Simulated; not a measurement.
Computed with DFT PBE, scalar-relativistic, plane waves, PAW. All cells share a 420 eV cutoff and Γ-centred k meshes spaced at most about 0.3 Å⁻¹ (about 0.25 or finer for metals, 2π included). No spin polarisation.

These are static total energies at zero pressure.

Question: Order these relaxed structures of In3BiO3 by energy, lowest first, with the energy over the lowest of them.
A.

```xyz
7
Lattice="3.3491 0.0000 0.0000 -1.6746 2.9004 0.0000 0.0000 0.0000 14.6659" Properties=species:S:1:pos:R:3 pbc="T T T"
In    1.6746    0.9668    0.4113
In    0.0000    0.0000    7.5372
In    0.0000    1.9336    3.3915
Bi    0.0000    0.0000   10.6560
O     0.0000    1.9336   14.2477
O     1.6746    0.9668    4.2425
O     0.0000    0.0000    1.9129
```

B.

```xyz
7
Lattice="4.0052 2.3124 2.6019 -4.0052 2.3124 2.6019 0.0000 -4.6248 2.6019" Properties=species:S:1:pos:R:3 pbc="T T T"
In    1.9542    1.1283    4.1038
In    0.0000   -2.2565    4.1038
In   -1.9542    1.1283    4.1038
Bi    0.0000    0.0000    7.5768
O     1.6682   -0.9631    3.6222
O     0.0000    1.9263    3.6222
O    -1.6682   -0.9631    3.6222
```

Answer: B (0 meV/atom), A (50 meV/atom). Forms: B R3m; A P3m1. Counting O atoms around Bi and In (those within 1.25 times the shortest such distance or 1.15 times the sum of covalent radii, 1.27 where that leaves under three; the shortest distance is added where it exceeds 1.18 times the sum of covalent radii; a slash parts the counts of unlike sites): B has In 3, Bi 3 from 3.0 Å; A has In 3 from 3.8 Å/3+3, Bi 3 from 4.1 Å. Both come from invented guesses.

No dispersion correction is applied, so the spacing and binding between layers, chains or molecules are poorly described (P3m1), and this can change margins and order among such cells. Spin–orbit coupling, which can matter for Bi, is left out. Cells relaxed within their symmetry can be saddle points. Some candidate types were left out of the draw beforehand, so a known form may be missing.
